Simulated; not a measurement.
Input

```yaml
crystal:
  lattice:
    - [2.4623973561, 0.0, 0.0]
    - [-1.231198678, 2.1324986646, 0.0]
    - [0.0, 0.0, 3.961258508]
  atoms:
    - { symbol: Co, position: [0.3333333333, 0.6666666667, 0.25] }
    - { symbol: Co, position: [0.6666666667, 0.3333333333, 0.75] }
hamiltonian:
  xc: blyp
  pseudopotentials:
    kind: paw
    paw:
      Co: "pseudopotentials/Co.paw"
basis:
  ecutwfc: 420
  fft_grid_basis: typed
kpoints:
  mp_grid: { grid: [24, 24, 13], shift: [0, 0, 0] }
magnetization:
  spin_polarized: false
scf:
  occupations: { method: fermi_dirac, width: 0.1 }
output:
  stress: true
```

and its output:

```
Engine: dft, x86_64-unknown-linux-gnu
Pseudopotentials: kind: paw
Pseudopotential: Co, paw, valence charge 17, recommended cutoff 420 eV (normal) 
Functional definition: BLYP
  parameter beta = 0.0042
  parameter a = 0.04918
  parameter b = 0.132
  parameter c = 0.2533
  parameter d = 0.349
  exchange = b88_x(beta = beta)
  correlation = lyp_c(a = a, b = b, c = c, d = d)
Crystal: 2 atoms, lattice volume = 20.801 Å³
Basis set: ecut = 420 eV, 391 PW (Γ), exchange–correlation on 36×36×54 points (8 copies of the dense FFT grid, shifted against one another)
Bands: 21, of which v1, the nominal top of the filled ones, is band 17 counted from 1 (16 counted from 0)
Symmetry: 24 space group operations
Space group: P63/mmc (ITA 194), of the structure as read, at distance tolerance 2.8e-5 Å
k-points: 427 of 7488
Non-local potential: Co, projectors of the file, l = 0: 3, l = 1: 2, l = 2: 3, l = 3: 1
PAW form: soft (Blöchl's): semilocal exchange-correlation on the pseudo side does not see the compensation charge
PAW frozen core: Co, regenerated for the run's functional, and the local potential with it (the file was generated under x = pbe(κ = 0.804, μ = 0.2195149727645171), c = pbe(β = 0.06672455060314922))
PAW one-centre angular grid: Co, 590 points (default); XC on 64 Gauss nodes
Initial density: superposition of atomic densities (neutral atoms: chi_scale 0, normalization atom), corrected by the library's trained network
Initial wavefunctions: pseudopotential atomic-orbital guess
Functional: x = b88, c = lyp
SCF iter   1: F=—  HF=-10268.155001 eV  |F-HF|=—  |Δ(HF+E_count)|=         —  Δρ=3.59e-2  dr2=1.62e-1  ethr=1.77e-3  ⟨swp⟩=4.4  Hψ=33060  notcnv=0
SCF iter   2: F=—  HF=-10268.135379 eV  |F-HF|=—  |Δ(HF+E_count)|=   1.96e-2  Δρ=1.71e-2  dr2=4.17e-2  ethr=4.76e-4  ⟨swp⟩=2.0  Hψ=13370  notcnv=0
SCF iter   3: F=—  HF=-10268.128446 eV  |F-HF|=—  |Δ(HF+E_count)|=   6.93e-3  Δρ=2.46e-3  dr2=8.29e-4  ethr=1.23e-4  ⟨swp⟩=2.1  Hψ=11126  notcnv=0
SCF iter   4: F=—  HF=-10268.128367 eV  |F-HF|=—  |Δ(HF+E_count)|=   7.86e-5  Δρ=4.63e-4  dr2=1.35e-5  ethr=2.44e-6  ⟨swp⟩=2.1  Hψ=13027  notcnv=0
SCF iter   5: F=—  HF=-10268.128382 eV  |F-HF|=—  |Δ(HF+E_count)|=   1.52e-5  Δρ=3.24e-4  dr2=4.92e-6  ethr=3.97e-8  ⟨swp⟩=2.0  Hψ=14037  notcnv=0
SCF iter   6: F=—  HF=-10268.128380 eV  |F-HF|=—  |Δ(HF+E_count)|=   2.33e-6  Δρ=4.16e-5  dr2=1.56e-7  ethr=1.45e-8  ⟨swp⟩=1.0  Hψ=8967  notcnv=0
SCF iter   7: F=-10268.128380 eV  HF=-10268.128380 eV  |F-HF|=7.91e-10  |Δ(HF+E_count)|=   7.22e-8  Δρ=2.65e-6  dr2=4.90e-10  ethr=2.94e-10  ⟨swp⟩=4.2  Hψ=33782  notcnv=0
SCF 1 converged in 7 iterations: F = -10268.128380 eV  dr2 = 4.90e-10
SCF converged after 7 iterations
Free energy (F): -10268.128380 eV
Harris-Foulkes:  -10268.128380 eV  (|F-HF|=7.91e-10)
Internal energy: -10267.949637 eV  (E = F + TS)
E sigma→0 (E₀):  -10268.039009 eV
Entropy (-TS):   -0.178743 eV (-89.371 meV/atom)
Fermi energy:    20.061919 eV
--- Per-component energies (eV) ---
  E_band       = -439.892849
  E_kinetic    = 912.222154
  E_local      = -5551.211628  (includes V_loc(G=0)·N_el)
  E_nonlocal   = 905.954537
  E_hartree    = 2339.009129
  E_xc         = -315.957285
  E_vxc        = -406.472095  (∫ρ·V_xc dr)
  E_paw        = -3051.946201  (= ΣΔE_a)
  E_vpaw       = -978.404340  (= ΣTr[D̂ρ^β])
  E_aug_tail   = 0.000132  (compensation charges beyond the density's cutoff)
  E_ewald      = -5506.034657
  E_core_change = 0.014181  (= ΣΔE_core)
  E_smearing   = -0.178743  (= −TS)
  E_closure    = -0.000000  (closes the sum)
  Σ components = -10268.128380   (vs F -10268.128380, Δ=0.00e0)
--- Stress (GPa, compression-positive) ---
        9.679940       0.000000       0.000000
        0.000000       9.679940       0.000000
        0.000000       0.000000      10.000524
  P = ⅓ Tr σ = 9.7868 GPa (97.868 kbar)
```

Timing: a run of the BLYP equation of state behind this (2 atoms in its input) took 1.2 s (wall time) on 4 threads (processor not recorded). The program was a development build.
